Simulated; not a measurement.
**An As vacancy in zincblende BAs, 63 atoms, charge −1**

All numbers below come from DFT, PBEsol, PAW, plane waves.

Command:

```sh
dft run in.yaml --threads 8 --pin off --max-ram 118750MiB --runs-dir r --events-out ev --progress --plain --backend cuda --devices 0, --max-vram 170GiB
```

The input less its lattice and atoms:

```yaml
crystal:
  symmetry: { detect: false }
kpoints:
  mp_grid: { grid: [1, 1, 1], shift: [0.25, 0.25, 0.25] }
hamiltonian:
  xc: pbesol
total_charge: -1
scf:
  occupations: { method: fermi_dirac, width: 0.01 }
relax:
  f_tol: 0.03
  max_steps: 80
  escape_saddle: false
  adjacent_minimum: "off"
output:
  forces: true
  eigenvalues: true
  populations: true
  charged_corrections: { epsilon: 9.8 }
```

Start:

```xyz
63
Lattice="9.5358 0.0000 0.0000 0.0000 9.5358 0.0000 0.0000 0.0000 9.5358" Properties=species:S:1:pos:R:3 pbc="T T T"
B     9.5221    9.5307    9.5357
B     9.5329    0.0298    4.7881
B     9.5296    4.7626    9.5024
B     0.0159    4.7497    4.7453
B     4.7546    0.0104    0.0098
B     4.7882    0.0104    4.7681
B     4.7565    4.7836    9.5102
B     4.7236    4.7679    4.7943
B     2.4010    2.3852    0.0123
B     2.3789    2.3841    4.7467
B     2.3551    7.1425    0.0046
B     2.3724    7.1717    4.7642
B     7.1496    2.3830    9.5340
B     7.1411    2.3614    4.7835
B     7.1332    7.1209    9.5299
B     7.1707    7.1661    4.7655
B     2.3482    9.4962    2.3795
B     2.3950    9.5301    7.1433
B     2.3649    4.7813    2.3824
B     2.4358    4.7577    7.1192
B     7.1273    0.0043    2.3911
B     7.1510    9.5331    7.1237
B     7.1613    4.7696    2.3762
B     7.1271    4.7694    7.1850
B     0.0207    2.4095    2.4213
B     0.0029    2.3623    7.1758
B     9.5167    7.1610    2.3770
B     9.5295    7.1784    7.1513
B     4.7884    2.3390    2.4062
B     4.7949    2.3773    7.1235
B     4.7912    7.1483    2.4259
B     4.7845    7.1239    7.1571
As    1.1766    1.2227    1.1645
As    1.1625    1.1597    6.0086
As    1.2061    5.9706    1.1841
As    1.2034    5.9561    5.9552
As    5.9741    1.1711    1.1775
As    5.9292    1.2038    5.9657
As    5.9514    5.9559    1.2096
As    3.5712    3.5487    1.2037
As    3.5807    3.6035    5.9277
As    3.5774    8.3532    1.1872
As    3.5715    8.3606    5.9798
As    8.3196    3.5560    1.1745
As    8.3661    3.5728    5.9676
As    8.3336    8.3745    1.1788
As    8.3363    8.3562    5.9845
As    3.5929    1.2023    3.5610
As    3.5639    1.1589    8.3294
As    3.5877    5.9547    3.5668
As    3.6069    5.9558    8.3269
As    8.3364    1.1789    3.5796
As    8.3515    1.1965    8.3489
As    8.3609    5.9613    3.5551
As    8.3783    6.0176    8.3592
As    1.2079    3.5288    3.6120
As    1.1896    3.6068    8.3215
As    1.1813    8.3507    3.5706
As    1.1934    8.3489    8.3179
As    5.9407    3.5646    3.5681
As    5.9509    3.5688    8.3621
As    5.9719    8.3786    3.5815
As    6.0128    8.3466    8.3203
```

Steps:

| step | energy less the first (eV) | largest force component (eV/Å) |
| --- | --- | --- |
| start | 0.000 | 1.204 |
| 1 | -0.843 | 0.526 |
| 2 | -0.999 | 0.309 |
| 3 | -1.040 | 0.070 |
| 4 | -1.042 | 0.048 |
| 5 | -1.044 | 0.032 |
| 6 | -1.044 | 0.010 |

A structure on the way, about -1.00 eV from the start:

```
B As
1.0
     9.53576    0.00000    0.00000
     0.00000    9.53576    0.00000
     0.00000    0.00000    9.53576
B As
32 31
Direct
  0.99959 0.00035 0.99957
  0.00023 0.00060 0.50024
  0.99976 0.50034 0.00091
  0.00002 0.50053 0.49995
  0.50144 0.99771 0.99762
  0.50002 0.99869 0.50025
  0.49920 0.50091 0.99996
  0.48922 0.49624 0.49438
  0.25113 0.25012 0.99948
  0.25034 0.24830 0.50120
  0.24988 0.75053 0.99972
  0.24956 0.74807 0.49870
  0.74969 0.25135 0.99855
  0.74834 0.25271 0.50025
  0.74939 0.74873 0.99899
  0.76125 0.75716 0.50131
  0.25051 0.99967 0.24961
  0.25092 0.99925 0.74935
  0.24929 0.50037 0.24968
  0.24917 0.49871 0.74921
  0.74988 0.99856 0.25126
  0.74989 0.99977 0.74836
  0.74813 0.49989 0.25234
  0.76123 0.50252 0.75796
  0.00007 0.25023 0.25049
  0.99937 0.25035 0.74957
  0.99867 0.74957 0.24972
  0.00084 0.75035 0.74962
  0.50130 0.24936 0.24964
  0.49990 0.25253 0.74795
  0.49981 0.74773 0.25246
  0.49550 0.74914 0.74958
  0.12537 0.12523 0.12471
  0.12490 0.12464 0.62342
  0.12463 0.62376 0.12488
  0.12522 0.62488 0.62532
  0.62471 0.12408 0.12393
  0.62491 0.12587 0.62491
  0.62474 0.62488 0.12613
  0.37560 0.37510 0.12588
  0.37519 0.37607 0.62166
  0.37671 0.87406 0.12552
  0.37721 0.87080 0.62278
  0.87426 0.37587 0.12615
  0.87286 0.37993 0.62464
  0.87387 0.87444 0.12456
  0.87648 0.87543 0.62516
  0.37555 0.12462 0.37522
  0.37706 0.12540 0.87368
  0.37460 0.62167 0.37634
  0.37569 0.62400 0.87214
  0.87433 0.12615 0.37630
  0.87416 0.12538 0.87417
  0.87238 0.62500 0.37890
  0.87716 0.62623 0.87556
  0.12615 0.37496 0.37595
  0.12470 0.37536 0.87527
  0.12449 0.87457 0.37515
  0.12562 0.87549 0.87454
  0.62095 0.37853 0.37847
  0.62423 0.38153 0.87087
  0.62532 0.87008 0.38102
  0.62558 0.87089 0.86996
```

End:

```xyz
63
Lattice="9.5358 0.0000 0.0000 0.0000 9.5358 0.0000 0.0000 0.0000 9.5358" Properties=species:S:1:pos:R:3 pbc="T T T"
B     9.5336    0.0002    9.5355
B     0.0036    0.0147    4.7716
B     0.0037    4.7722    0.0139
B     0.0013    4.7657    4.7652
B     4.7797    9.5069    9.5062
B     4.7647    9.5308    4.7681
B     4.7648    4.7686    9.5297
B     4.6823    4.7893    4.7890
B     2.3912    2.3815    9.5335
B     2.3861    2.3851    4.7749
B     2.3955    7.1441    9.5248
B     2.3670    7.1476    4.7487
B     7.1479    2.3968    9.5263
B     7.1296    2.4060    4.7685
B     7.1461    7.1466    9.5277
B     7.2438    7.2158    4.7687
B     2.3911    9.5342    2.3809
B     2.3955    9.5255    7.1434
B     2.3862    4.7757    2.3842
B     2.3671    4.7491    7.1468
B     7.1478    9.5270    2.3962
B     7.1461    9.5284    7.1461
B     7.1299    4.7690    2.4053
B     7.2441    4.7688    7.2151
B     9.5337    2.3888    2.3883
B     9.5329    2.3790    7.1453
B     9.5330    7.1460    2.3785
B     0.0123    7.1579    7.1574
B     4.7796    2.3938    2.3932
B     4.7656    2.4009    7.1340
B     4.7656    7.1348    2.4003
B     4.7484    7.0783    7.0777
As    1.1945    1.1944    1.1935
As    1.2013    1.1922    5.9469
As    1.2014    5.9474    1.1915
As    1.1904    5.9614    5.9609
As    5.9540    1.1878    1.1871
As    5.9575    1.1970    5.9606
As    5.9576    5.9611    1.1964
As    3.5820    3.5790    1.2006
As    3.5781    3.6015    5.9405
As    3.5908    8.3340    1.1910
As    3.5927    8.3010    5.9338
As    8.3321    3.5876    1.2035
As    8.3246    3.6071    5.9532
As    8.3347    8.3396    1.1927
As    8.3578    8.3498    5.9711
As    3.5820    1.2016    3.5783
As    3.5908    1.1916    8.3333
As    3.5782    5.9411    3.6008
As    3.5929    5.9341    8.3001
As    8.3320    1.2043    3.5873
As    8.3348    1.1933    8.3390
As    8.3245    5.9538    3.6067
As    8.3578    5.9715    8.3490
As    1.2031    3.5809    3.5804
As    1.1826    3.5736    8.3469
As    1.1828    8.3476    3.5730
As    1.2061    8.3454    8.3447
As    5.9151    3.6369    3.6361
As    5.9556    3.6261    8.3041
As    5.9554    8.3049    3.6255
As    5.9526    8.2818    8.2811
```

The run converged.

Time: 6.6 s of wall time on one NVIDIA GB200 with 8 processor threads, on a host shared with other runs; peak host memory 1.8 GiB.

(1) How much energy did the relaxation gain, and which atom moved most?

The run had no spin, and a state with a moment may lie lower. The one k point has no symmetry partners, which can distort the end along one axis.

## Answers

(1) 1.04 eV in 6 steps, from a start with small random displacements; atom 24 (B) moved 0.12 Å, the median atom 0.04 Å (drift of the whole cell removed).
